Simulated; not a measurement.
# WO2: a series of runs

Runs on WO2, each read by itself: gap and moments.

Method: DFT PBE+U, scalar-relativistic, plane waves, PAW.

**1. Starting point**

Symmetry: P4_2/mnm, No. 136, tetragonal system. Conventional cell: a = 4.723 Å, b = 4.723 Å, c = 3.265 Å, α = 90.00°, β = 90.00°, γ = 90.00°. W (site symmetry mmm) is surrounded by 6 O at 2.02 to 2.10 Å. O (site symmetry m2m) is surrounded by 3 W at 2.02 to 2.10 Å.

Structure file:

```cif
data_structure
_symmetry_space_group_name_H-M 'P 1'
_symmetry_Int_Tables_number 1
_cell_length_a 4.7233
_cell_length_b 4.7233
_cell_length_c 3.2653
_cell_angle_alpha 90.000
_cell_angle_beta 90.000
_cell_angle_gamma 90.000
_cell_volume 72.85
loop_
_atom_site_label
_atom_site_type_symbol
_atom_site_fract_x
_atom_site_fract_y
_atom_site_fract_z
_atom_site_occupancy
W1 W 0.00000 0.00000 0.00000 1
W2 W 0.50000 0.50000 0.50000 1
O1 O 0.30216 0.30216 0.00000 1
O2 O 0.69784 0.69784 0.00000 1
O3 O 0.80216 0.19784 0.50000 1
O4 O 0.19784 0.80216 0.50000 1
```

**2. No spin polarisation**

input.yaml reads:

```yaml
crystal:
  lattice:
    - [4.7232645407, 0.0, 0.0]
    - [0.0, 4.7232645407, 0.0]
    - [0.0, 0.0, 3.2653189541]
  atoms:
    - { symbol: W, position: [0.0, 0.0, 0.0] }
    - { symbol: W, position: [0.5, 0.5, 0.5] }
    - { symbol: O, position: [0.3021617982, 0.3021617982, 0.0] }
    - { symbol: O, position: [0.6978382018, 0.6978382018, 0.0] }
    - { symbol: O, position: [0.8021617982, 0.1978382018, 0.5] }
    - { symbol: O, position: [0.1978382018, 0.8021617982, 0.5] }
basis:
  ecutwfc: 420
kpoints:
  mp_grid: { grid: [6, 6, 8] }
hamiltonian:
  xc: pbe
  hubbard: { sites: [{ species: W, l: d, u_eff: 6.2 }] }
scf:
  occupations: { method: gaussian, width: 0.02 }
output:
  forces: true
  stress: true
  eigenvalues: true
  write_density: true
  write_potential: true
  elf: true
  volumetric_format: npy
```

The run is started by

```bash
$ dft run input.yaml --threads 1 --pin off --max-ram 2560MiB --backend cpu --events-out ev --progress --plain --runs-dir out
```

The log of the run:

```text
Warning: RAYON_NUM_THREADS=1 ignored (pool sized by the plan → 1); use --threads N
W: projections on atomic orbitals take those of the free atom [Kr 4d10 4f14] 5s2 5p6 5d4 6s2, of charge +0.00 (hamiltonian.pseudopotentials.projection_atoms); the dataset's partial waves leave at most 6.5e-5 of an orbital's norm unspanned inside its sphere
O: projections on atomic orbitals take those of the free atom [He] 2s2 2p4, of charge +0.00 (hamiltonian.pseudopotentials.projection_atoms); the dataset's partial waves leave at most 1.9e-8 of an orbital's norm unspanned inside its sphere
Engine: dft, x86_64-unknown-linux-gnu
Pseudopotentials: kind: paw
Pseudopotential: W, paw, valence charge 14, recommended cutoff 420 eV (normal), W.paw
Pseudopotential: O, paw, valence charge 6, recommended cutoff 420 eV (normal), O.paw
Functional definition: PBE
  parameter kappa = 0.804
  parameter beta = 0.06672455060314922
  exchange = pbe_x(kappa = kappa, mu = beta*pi^2/3)
  correlation = pbe_c(beta = beta)
Crystal: 6 atoms, lattice volume = 72.847 Å³
Basis set: ecut = 420 eV, 1427 PW (Γ), exchange–correlation on 64×64×48 points (8 copies of the dense FFT grid, shifted against one another)
Bands: 32, of which v1, the nominal top of the filled ones, is band 26 counted from 1 (25 counted from 0)
Symmetry: 16 space group operations
Space group: P42/mnm (ITA 136), of the structure as read, at distance tolerance 4.2e-5 Å
k-points: 50 of 288
Non-local potential: W, projectors of the file, l = 0: 3, l = 1: 2, l = 2: 2, l = 3: 1
Non-local potential: O, projectors of the file, l = 0: 2, l = 1: 2, l = 2: 1
PAW form: soft (Blöchl's): semilocal exchange-correlation on the pseudo side does not see the compensation charge
PAW one-centre angular grid: W, 590 points (default); XC on 64 Gauss nodes
PAW one-centre angular grid: O, 110 points (default); XC on 64 Gauss nodes
Initial density: superposition of atomic densities (chi_scale 0.1, normalization cell, long waves of neutral atoms under a Hubbard term (reshape's long-wave potential 0.00 eV rms, cloud 2.28 Å wide))
Initial wavefunctions: pseudopotential atomic-orbital guess
Functional: x = pbe(κ = 0.804, μ = 0.2195149727645171), c = pbe(β = 0.06672455060314922)
SCF iter   1: F=—  HF=-23025.071766 eV  |F-HF|=—  |Δ(HF+E_count)|=         —  Δρ=8.96e-2  dr2=5.86e0  ethr=3.10e-3  ⟨swp⟩=6.1  Hψ=6566  notcnv=0
preconditioner: auto → Kerker (q_TF=auto, 2.579 Å⁻¹)  [metal: Δε(μ)=0.016 eV  Ē_g=11.245 eV  σ=0.020 eV  W_gap=0.37  n_scr=18 (ndim 8)  ℏωp=26.1 eV  f_vac=0.000  D(μ)=4.41/eV (n_scr^D=46)]
SCF iter   2: F=—  HF=-23024.165157 eV  |F-HF|=—  |Δ(HF+E_count)|=   9.07e-1  Δρ=3.95e-2  dr2=4.62e-1  ethr=3.10e-3  ⟨swp⟩=2.0  Hψ=3106  notcnv=0  defer=78
SCF iter   3: F=—  HF=-23024.476564 eV  |F-HF|=—  |Δ(HF+E_count)|=   3.11e-1  Δρ=3.20e-2  dr2=3.43e-1  ethr=8.89e-4  ⟨swp⟩=2.1  Hψ=2148  notcnv=0  defer=76
SCF iter   4: F=—  HF=-23025.534514 eV  |F-HF|=—  |Δ(HF+E_count)|=    1.06e0  Δρ=5.19e-2  dr2=9.07e-1  ethr=6.59e-4  ⟨swp⟩=2.1  Hψ=2178  notcnv=0  defer=81  recentre
SCF iter   5: F=—  HF=-23025.188095 eV  |F-HF|=—  |Δ(HF+E_count)|=   3.46e-1  Δρ=4.99e-2  dr2=8.36e-1  ethr=6.59e-4  ⟨swp⟩=1.0  Hψ=1970  notcnv=0  defer=82
SCF iter   6: F=—  HF=-23024.764540 eV  |F-HF|=—  |Δ(HF+E_count)|=   4.24e-1  Δρ=2.27e-2  dr2=1.93e-1  ethr=6.59e-4  ⟨swp⟩=2.0  Hψ=1716  notcnv=0  defer=82
SCF iter   7: F=—  HF=-23024.647576 eV  |F-HF|=—  |Δ(HF+E_count)|=   1.17e-1  Δρ=1.36e-2  dr2=5.52e-2  ethr=3.71e-4  ⟨swp⟩=2.3  Hψ=2246  notcnv=0  defer=79
SCF iter   8: F=—  HF=-23024.647678 eV  |F-HF|=—  |Δ(HF+E_count)|=   1.01e-4  Δρ=1.02e-2  dr2=3.76e-2  ethr=1.06e-4  ⟨swp⟩=2.0  Hψ=1696  notcnv=0  defer=78
SCF iter   9: F=—  HF=-23024.716938 eV  |F-HF|=—  |Δ(HF+E_count)|=   6.93e-2  Δρ=7.38e-3  dr2=1.75e-2  ethr=7.23e-5  ⟨swp⟩=2.5  Hψ=2792  notcnv=0  defer=78
SCF iter  10: F=—  HF=-23024.729841 eV  |F-HF|=—  |Δ(HF+E_count)|=   1.29e-2  Δρ=7.42e-3  dr2=2.00e-2  ethr=3.36e-5  ⟨swp⟩=2.2  Hψ=2256  notcnv=0  defer=78
[... 11 lines left out ...]
SCF iter  22: F=—  HF=-23024.682759 eV  |F-HF|=—  |Δ(HF+E_count)|=   1.00e-5  Δρ=8.92e-5  dr2=2.30e-6  ethr=3.19e-8  ⟨swp⟩=1.5  Hψ=1551  notcnv=0  defer=87
SCF iter  23: F=-23024.682758 eV  HF=-23024.682758 eV  |F-HF|=2.97e-9  |Δ(HF+E_count)|=   1.49e-6  Δρ=5.34e-6  dr2=1.27e-8  ethr=1.92e-10  ⟨swp⟩=13.6  Hψ=12356  notcnv=0
SCF 1 converged in 23 iterations: F = -23024.682758 eV  dr2 = 1.27e-8
Following the negative reading down, search 1: the free energy F (with its fill's electron-count term) along its direction. At the converged state itself: F - F(close) = +0.000e0 eV
  point 1 (+, 4.0e-4 eV away): F - F(close) = -2.686e-3 eV
  point 2 (+, 1.6e-3 eV away): F - F(close) = -1.009e-2 eV
  point 3 (+, 6.4e-3 eV away): F - F(close) = -2.564e-2 eV
  point 4 (+, 2.6e-2 eV away): F - F(close) = -4.161e-2 eV
  point 5 (+, 1.0e-1 eV away): F - F(close) = -8.536e-2 eV
  point 6 (+, 4.1e-1 eV away): F - F(close) = -1.697e-1 eV
  point 7 (+, 1.6e0 eV away): F - F(close) = -4.205e-1 eV
  point 8 (+, 6.6e0 eV away): F - F(close) = -4.636e-1 eV
  point 9 (+, 2.6e1 eV away): F - F(close) = +2.632e-1 eV
  point 10 (-, 4.1e-1 eV away): F - F(close) = -6.853e-1 eV
  point 11 (-, 1.6e0 eV away): F - F(close) = -2.435e0 eV
  point 12 (-, 6.6e0 eV away): F - F(close) = -2.246e0 eV
Initial density: handed on by an earlier stage of this run
Initial wavefunctions: those handed on with the density
iter 1 solved again at ethr=7.24e-4 eV; its pass at ethr=3.10e-3 eV (dr2=3.77e-1 eV) is discarded
SCF iter   1: F=—  HF=-23027.457731 eV  |F-HF|=—  |Δ(HF+E_count)|=         —  Δρ=2.70e-2  dr2=3.78e-1  ethr=7.24e-4  ⟨swp⟩=1.0  Hψ=7953  notcnv=0
preconditioner: auto → Resta (q_TF=auto, 2.579 Å⁻¹)  ε∞=6.7  [insulator: Δε(μ)=1.931 eV  Ē_g=10.892 eV  σ=0.020 eV  W_gap=1.00  n_scr=18 (ndim 8)  ℏωp=26.1 eV  f_vac=0.022  D(μ)=0.00/eV (n_scr^D=0)  ε∞_Penn≈6.7]
SCF iter   2: F=—  HF=-23027.386390 eV  |F-HF|=—  |Δ(HF+E_count)|=   7.13e-2  Δρ=7.12e-3  dr2=2.27e-2  ethr=7.24e-4  ⟨swp⟩=2.0  Hψ=2734  notcnv=0
SCF iter   3: F=—  HF=-23027.394040 eV  |F-HF|=—  |Δ(HF+E_count)|=   7.65e-3  Δρ=4.15e-3  dr2=6.41e-3  ethr=4.36e-5  ⟨swp⟩=2.6  Hψ=2896  notcnv=0  defer=87
SCF iter   4: F=—  HF=-23027.400417 eV  |F-HF|=—  |Δ(HF+E_count)|=   6.38e-3  Δρ=6.38e-4  dr2=1.92e-4  ethr=1.23e-5  ⟨swp⟩=2.1  Hψ=2636  notcnv=0  defer=93
SCF iter   5: F=—  HF=-23027.400517 eV  |F-HF|=—  |Δ(HF+E_count)|=   1.00e-4  Δρ=1.34e-4  dr2=9.64e-6  ethr=3.69e-7  ⟨swp⟩=2.2  Hψ=2376  notcnv=0  defer=93
SCF iter   6: F=—  HF=-23027.400527 eV  |F-HF|=—  |Δ(HF+E_count)|=   1.01e-5  Δρ=3.53e-5  dr2=6.89e-7  ethr=1.85e-8  ⟨swp⟩=2.0  Hψ=2424  notcnv=0  defer=93
SCF iter   7: F=-23027.400527 eV  HF=-23027.400527 eV  |F-HF|=2.20e-8  |Δ(HF+E_count)|=   5.90e-7  Δρ=5.26e-6  dr2=2.41e-8  ethr=1.92e-10  ⟨swp⟩=14.3  Hψ=12333  notcnv=0
SCF 2 converged in 7 iterations: F = -23027.400527 eV  dr2 = 2.41e-8
The result is that of the SCF that stage 1 started: 2.7 eV lower in free energy than the state whose close was followed first; 23 iterations were spent on what was left
SCF converged after 7 iterations
Free energy (F): -23027.400527 eV
Harris-Foulkes:  -23027.400527 eV  (|F-HF|=2.20e-8)
Internal energy: -23027.400527 eV  (E = F + TS)
E sigma→0 (E₀):  -23027.400527 eV
Fermi energy:    12.801343 eV
--- Per-component energies (eV) ---
  E_band       = -405.017068
  E_kinetic    = 1593.243987
  E_local      = -3189.050544  (includes V_loc(G=0)·N_el)
  E_nonlocal   = 192.376831
  E_hartree    = 1121.527407
  E_xc         = -822.953111
  E_vxc        = -845.951266  (∫ρ·V_xc dr)
  E_hubbard    = 8.805257  (on-site DFT+U / exact-exchange correction)
  E_vhub       = -6.236362  (the Hubbard potential's part of the band-sum identity)
  E_paw        = -17757.211902  (= ΣΔE_a)
  E_vpaw       = -392.470332  (= ΣTr[D̂ρ^β])
  E_aug_tail   = 0.010033  (compensation charges beyond the density's cutoff)
  E_ewald      = -4174.148485
  E_smearing   = -0.000000  (= −TS)
  E_closure    = 0.000000  (closes the sum)
  Σ components = -23027.400527   (vs F -23027.400527, Δ=0.00e0)
--- Forces (eV/Å), atoms counted from 1 ---
  atom   1  W      0.00000000    -0.00000000     0.00000000
  atom   2  W      0.00000000     0.00000000     0.00000000
  atom   3  O     -0.62226263    -0.62226263     0.00000000
  atom   4  O      0.62226263     0.62226263     0.00000000
  atom   5  O     -0.62226263     0.62226263     0.00000000
  atom   6  O      0.62226263    -0.62226263     0.00000000
  max |Σ_I F_I| component: 1.11e-16 eV/Å
--- Stress (GPa, compression-positive) ---
       -8.190674       0.000000       0.000000
        0.000000      -8.190674       0.000000
        0.000000       0.000000       9.656575
  P = ⅓ Tr σ = -2.2416 GPa (-22.416 kbar)
--- Band table (eV; the first three rows and the last of 50) ---
  k-point 0: bands = ["-63.0052", "-63.0032", "-27.9407", "-27.9407", "-26.8585", "-26.8291", "-26.6448", "-26.6448", "-7.6207", "-6.4694", "-5.7297", "-5.7297", "3.2747", "4.3289", "6.3412", "6.8153", "6.8153", "8.2099", "8.2099", "8.2378", "9.5017", "9.8272", "9.8272", "10.0311", "10.1895", "10.4225", "14.5824", "14.5974", "14.5974", "16.0361", "16.1763", "16.9080"]
  k-point 1: bands = ["-63.0036", "-63.0015", "-27.9382", "-27.9382", "-26.8900", "-26.8624", "-26.6389", "-26.6389", "-7.4845", "-6.4071", "-5.7649", "-5.7649", "3.5509", "4.5346", "6.4778", "6.7589", "6.7589", "7.6304", "8.4251", "8.4251", "8.5639", "9.6181", "9.6181", "10.2779", "10.5549", "10.6553", "14.5590", "14.7025", "14.7025", "16.4325", "16.5462", "16.7636"]
  k-point 2: bands = ["-63.0009", "-62.9984", "-27.9323", "-27.9323", "-26.9636", "-26.9408", "-26.6250", "-26.6250", "-7.1312", "-6.2787", "-5.8563", "-5.8563", "4.2990", "5.0657", "6.6610", "6.7792", "6.7792", "6.8766", "7.3861", "8.7536", "8.7536", "9.1432", "9.1432", "9.8298", "10.9424", "11.1166", "14.5922", "15.0104", "15.0104", "16.3696", "17.0247", "17.7310"]
  k-point 49: bands = ["-62.9977", "-62.9977", "-27.9249", "-27.9249", "-27.0532", "-27.0532", "-26.6066", "-26.6066", "-6.2513", "-6.2513", "-6.0604", "-6.0604", "5.3507", "5.3507", "6.3374", "6.3374", "6.5464", "6.5464", "7.9594", "7.9594", "9.2625", "9.2625", "9.8574", "9.8574", "11.1269", "11.1269", "14.8432", "14.8432", "15.0884", "15.0884", "18.1111", "18.1111"]
Occupation matrices written to <dir>
```

Caution: the run may have ended on a state that is not the lowest.

Wall time 24 s (1 thread of Intel Xeon 6975P-C (Granite Rapids), shared host); peak memory 0.53 GiB.

Density in a lattice plane of the grid's cell (edges 4.72 and 4.72 Å, at 0.000 of the third edge), which holds W and O.

Ten even steps from ' ' (0.03 e/Å³) to '@' (7.51 e/Å³):
```
**####==::                              ..==****
****++--..                              ..::==++
----::..                      ..............::::
....                        ..::====--::..      
                          ..::++%%%%##==..      
                          ..--**@@@@%%++::      
                          ..::++##%%##==..      
                            ..::====--::        
                              ........          
                                                
            ........                            
          ::--====::..                          
        ..==##%%##++::..                        
        ::++%%@@@@**--..                        
        ..==##%%%%++::..                        
..      ..::--====::..                        ..
--::::..............                      ..::--
**++==::..                              ..--++**
******==..                              ::==####
==**##++::                              ::++##**
```
Columns run along the first of these edges and rows up along the second, over one cell in 24 and 20 even steps from the bottom left corner. Atoms in the plane (fractional): W at (0.00, 0.00), O at (0.30, 0.30), O at (0.70, 0.70).

ELF in the same plane.

Ten even steps from ' ' (0.00) to '@' (0.84):
```
::==%%@@%%++::....        ..::----::....==%%%%==
##%%@@@@@@**==::..      ..--++######++----**%%%%
##%%@@@@%%##==::      ..--**%%@@@@@@@@##==--++**
--++######++--..      ::**%%@@@@@@@@@@@@##==::::
..::==++==--..        --##@@@@@@****%%@@@@##--..
....::::::..        ..--**@@@@##==--**@@@@@@++::
..                    ::++%%@@%%**++##@@@@%%**::
                      ..::++%%@@%%%%@@@@@@##++::
        ..::::::::........::++##%%@@@@@@##++--  
      ::==**####**==::......::==**####**==::    
    --++##@@@@@@%%##++::........::::::::..      
  ::++##@@@@@@%%%%@@%%++::..                    
..::**%%@@@@##++**%%@@%%++::                    
..::++@@@@@@**--==##@@@@**--..        ..::::::..
....--##@@@@%%****@@@@@@##--        ..--==++==::
--::::==##@@@@@@@@@@@@%%**::      ..--++######++
##**++--==##@@@@@@@@%%**--..      ::==##%%@@@@%%
##%%%%**----++######++--..      ..::==**@@@@@@%%
::==%%%%==....::----::..        ....::++%%@@%%==
  ..**%%**::......              ......::**%%**..
```
Columns run along the first of these edges and rows up along the second, over one cell in 24 and 20 even steps from the bottom left corner. Atoms in the plane (fractional): W at (0.00, 0.00), O at (0.30, 0.30), O at (0.70, 0.70).

Both are smooth fields of the valence electrons: close to the nuclei they are not physical.

Outside the cores ELF peaks at 0.84 in the shell around O, 0.6 Å from O; 0.83 beside O, off the lines to its neighbours, 0.6 Å from O.

[end of part 1 of 2]
